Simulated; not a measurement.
```yaml
crystal:
  lattice:
    - [-3.4740376954, 3.4740376954, 3.1454764852]
    - [3.4740376954, -3.4740376954, 3.1454764852]
    - [3.4740376954, 3.4740376954, -3.1454764852]
  atoms:
    - { symbol: As, position: [0.5, 0.5, 0.0] }
    - { symbol: As, position: [0.25, 0.75, 0.5] }
    - { symbol: Lu, position: [0.75, 0.25, 0.5] }
    - { symbol: Lu, position: [0.0, 0.0, 0.0] }
    - { symbol: O, position: [0.1361, 0.3201, 0.816] }
    - { symbol: O, position: [0.6139, 0.9299, 0.684] }
    - { symbol: O, position: [0.2459, 0.9299, 0.316] }
    - { symbol: O, position: [0.5041, 0.3201, 0.184] }
    - { symbol: O, position: [0.6799, 0.8639, 0.184] }
    - { symbol: O, position: [0.0701, 0.7541, 0.684] }
    - { symbol: O, position: [0.0701, 0.3861, 0.316] }
    - { symbol: O, position: [0.6799, 0.4959, 0.816] }
basis:
  ecutwfc: 420
  ecutrho_ratio: 4
kpoints:
  mp_grid: { grid: [4, 4, 4] }
hamiltonian:
  xc: pbe
scf:
  occupations: { method: gaussian, width: 0.05 }
output:
  forces: true
  stress: true
  eigenvalues: true
relax:
  f_tol: 0.03
  max_steps: 60
  cell: { stress_tol: 0.3 }
```

Q: What does this input ask for?

A: It asks for a full relaxation of cell and atoms of LuAsO4 with PBE (scalar-relativistic), a cutoff of 420 eV (density cutoff 4 times that), a Γ-centred 4×4×4 mesh and Gaussian smearing of 0.05 eV, without spin polarisation. Stop at forces under 0.03 eV/Å and stress under 0.3 GPa, or after 60 steps. Forces, stress and eigenvalues are wanted.

Q: How large is the problem?

A: 128 valence electrons, 3063 plane waves at Γ (in the final cell), 16 symmetry operations and 13 irreducible k-points; it took 28 SCF iterations in all.

Launched as:
```sh
dft run input.yaml --threads 4 --pin off --max-ram 8192MiB --backend cpu --events-out ev --progress --plain --runs-dir out
```

Q: About how long does the run take on 4 threads of Intel(R) Xeon(R) Platinum 8488C (Sapphire Rapids) (shared host), and how much memory does it need?

A: About 16 s, with a peak of 0.75 GiB.

The start was a prototype's sites filled with these elements; the Crystallography Open Database holds the compound in this structure.
